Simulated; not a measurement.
SiGeHH (chair-type functionalised monolayer) at its r2SCAN geometry, run in a plane-wave code at 4 levels of theory. Non-magnetic throughout. Whether this structure exists isn't addressed.

The LDA input:
```yaml
crystal:
  lattice:
    - [3.9342551494, 0.0, 0.0]
    - [-1.9671275747, 3.4071649043, 0.0]
    - [0.0, 0.0, 31.1052]
  atoms:
    - { symbol: Si, position: [0.3333333333, 0.6666666667, 0.3326469565] }
    - { symbol: Ge, position: [0.6666666667, 0.3333333333, 0.3094191998] }
    - { symbol: H, position: [0.3333333333, 0.6666666667, 0.380566228] }
    - { symbol: H, position: [0.6666666667, 0.3333333333, 0.2601145519] }
  periodic: [true, true, false]
kpoints:
  mp_grid: { grid: [12, 12, 1] }
  band_path:
    path: [[0.0, 0.0, 0.0], [0.5, 0.0, 0.0], [0.3333333333, 0.3333333333, 0.0]]
    npoints: 1
hamiltonian:
  xc: lda
scf:
  occupations: { method: fixed }
  n_extra_bands: 5
output:
  forces: true
  stress: true
  eigenvalues: true
```

Main results, then, where recorded, the levels near the gap in eV from the Fermi energy (columns number the bands from 0), one row a point of the path (Γ, M, K):
```
Crystal: 4 atoms, lattice volume = 416.955 Å³
Symmetry: 6 space group operations
Space group: P3m1 (ITA 156)
```
```
Basis set: ecut = 420 eV, 8263 PW (Γ)
k-points: 19 of 144 (time reversal used)
SCF converged after 7 iterations
Free energy (F): -4855.072946 eV
Fermi energy:    -5.134304 eV
--- Forces (eV/Å), atoms counted from 1 ---
  atom   1  Si      0.00000      0.00000    -0.30260
  atom   2  Ge      0.00000      0.00000      0.23868
  atom   3  H       0.00000      0.00000      0.16795
  atom   4  H       0.00000      0.00000    -0.10468
--- 2D stress c σ (N/m, compression-positive) ---
       -0.836256       0.000000       0.000000
        0.000000      -0.836256       0.000000
        0.000000       0.000000       0.000000
  P = ½ c Tr σ = -0.8363 N/m
```
```tsv
band_7	band_8	band_9	band_10	band_11	band_12
-2.430	0.000	0.000	1.814	3.978	4.025
-3.643	-2.718	-1.513	2.038	3.617	4.673
-3.405	-3.037	-2.952	3.977	4.523	4.783
```

The LDA gap is direct at Γ: 1.81 eV.

**Question.** Another run on the same cell gave
```
Basis set: ecut = 420 eV, 8263 PW (Γ)
k-points: 19 of 144 (time reversal used)
SCF converged after 8 iterations
Free energy (F): -4962.341047 eV
Fermi energy:    -4.948967 eV
--- Forces (eV/Å), atoms counted from 1 ---
  atom   1  Si      0.00000      0.00000    -0.03024
  atom   2  Ge      0.00000      0.00000      0.10108
  atom   3  H       0.00000      0.00000      0.17227
  atom   4  H       0.00000      0.00000    -0.24322
--- 2D stress c σ (N/m, compression-positive) ---
        0.788573       0.000000       0.000000
        0.000000       0.788573       0.000000
        0.000000       0.000000       0.000000
  P = ½ c Tr σ = 0.7886 N/m
```
```tsv
band_14	band_15	band_16	band_17	band_18	band_19	band_20	band_21	band_22	band_23	band_24	band_25
-2.587	-2.587	-0.115	-0.115	0.000	0.000	1.870	1.870	3.873	3.873	3.981	3.981
-3.743	-3.743	-2.856	-2.856	-1.569	-1.569	2.089	2.089	3.709	3.709	4.673	4.673
-3.470	-3.405	-3.190	-3.158	-3.064	-3.059	4.116	4.136	4.557	4.560	4.802	4.808
```
Which level of theory gave it?

**Answer.** It is PBE+SOC, with spin-orbit coupling since the bands come doubled, on 12×12×1; the blocks that differ from the first input, but for the band path:
```yaml
hamiltonian:
  xc: pbe
scf:
  occupations: { method: fixed }
  n_extra_bands: 10
magnetization:
  noncollinear: true
  spin_orbit: true
```
The PBE+SOC gap is direct at Γ: 1.87 eV. With the atoms held, the mean in-plane stress is +0.79 N/m (compression positive).

**Question.** In the first input these blocks are replaced (the band path and keys that only write files left aside):
```yaml
kpoints:
  mp_grid: { grid: [6, 6, 1] }
hamiltonian:
  xc: r2scanh
```
What comes out?

**Answer.**
```
Basis set: ecut = 500 eV, 10559 PW (Γ)
k-points: 7 of 36 (time reversal used)
Exchange kernel: α = 0.1000, full range, Wigner–Seitz truncation, v(0) = 20679.8727 eV·Å³, q-mesh 6×6×1
hybrid outer 1: dexx = +3.055e-4 eV, tail = 4.30e-7 eV
hybrid outer 2: dexx = +3.789e-9 eV, tail = 1.44e-9 eV, Δε = 4.04e-4 eV, ΔF = 3.35e-4 eV/Å
hybrid SCF converged: 2 outer / 9 inner (+4 warm-up)
Free energy (F): -4973.103260 eV
Fermi energy:    -5.440109 eV
--- Forces (eV/Å), atoms counted from 1 ---
  atom   1  Si      0.00000      0.00000      0.02184
  atom   2  Ge      0.00000      0.00000    -0.01623
  atom   3  H       0.00000      0.00000    -0.03837
  atom   4  H       0.00000      0.00000      0.03265
--- 2D stress c σ (N/m, compression-positive) ---
       -0.136190       0.000000       0.000000
        0.000000      -0.136190       0.000000
        0.000000       0.000000       0.000000
  P = ½ c Tr σ = -0.1362 N/m
```
```tsv
band_7	band_8	band_9	band_10	band_11	band_12
-2.822	0.000	0.000	2.754	4.903	4.903
-4.063	-3.117	-1.655	2.916	4.652	5.723
-3.659	-3.461	-3.339	5.053	5.607	5.864
```
With r2SCANh the gap is 2.75 eV and direct, at Γ. The mean stress, -0.1 N/m, is small, and the program warns that its thresholds are loose for a hybrid's stress.

HSE06. Against the first input these blocks differ (the band path and keys that only write files left aside):
```yaml
kpoints:
  mp_grid: { grid: [6, 6, 1] }
hamiltonian:
  xc: hse06
```

```
Basis set: ecut = 420 eV, 8263 PW (Γ)
k-points: 7 of 36 (time reversal used)
Exchange kernel: α = 0.2500, screened, ω = 0.2079 Å⁻¹, Wigner–Seitz truncation, v(0) = 1046.7377 eV·Å³, q-mesh 6×6×1
hybrid outer 1: dexx = +6.278e-3 eV, tail = 2.31e-5 eV
hybrid outer 2: dexx = +2.966e-7 eV, tail = 1.05e-8 eV, Δε = 1.84e-3 eV, ΔF = 2.38e-3 eV/Å
hybrid SCF converged: 2 outer / 15 inner (+3 warm-up)
Free energy (F): -4963.683323 eV
Fermi energy:    -5.416074 eV
--- Forces (eV/Å), atoms counted from 1 ---
  atom   1  Si      0.00000      0.00000      0.03725
  atom   2  Ge      0.00000      0.00000      0.02092
  atom   3  H       0.00000      0.00000      0.01421
  atom   4  H       0.00000      0.00000    -0.07230
--- 2D stress c σ (N/m, compression-positive) ---
        0.220705       0.000000       0.000000
        0.000000       0.220705       0.000000
        0.000000       0.000000       0.000000
  P = ½ c Tr σ = 0.2207 N/m
```
```tsv
band_7	band_8	band_9	band_10	band_11	band_12
-2.889	0.000	0.000	2.700	4.623	4.923
-4.122	-3.172	-1.655	2.853	4.527	5.575
-3.678	-3.523	-3.385	4.947	5.505	5.721
```

HSE06 gives a direct gap of 2.70 eV at Γ. The mean stress, +0.2 N/m, is small, and the program warns that its thresholds are loose for a hybrid's stress.

Small level splittings and stresses of the hybrids carry the error of their coarser meshes.

Totals of different functionals, or with and without spin-orbit coupling, can't be compared.

Only the levels marked +SOC include spin-orbit coupling.

For some runs the program warns that the potential is rough where the density is thin, which bears on empty states near the vacuum.

Time and hardware: 7 timed runs behind this (inputs of 4 atoms) needed 4.6 to 97 s of wall time each (median 23 s), on 4 threads of Arm Neoverse V1. Among them: LDA single point, 4.6 s; PBE band structure, 6.6 s; r2SCAN relaxation, 20 s; PBE relaxation, 23 s; r2SCANh single point, 95 s; HSE06 single point, 97 s. Launch command: `dft run input.yaml --threads 4 --pin off --max-ram 5529MiB --backend cpu --events-out ev --progress --plain --runs-dir out`. The times give a sense of scale, and aren't a controlled comparison. The hosts were shared, so the times are rough. The program was a development build.
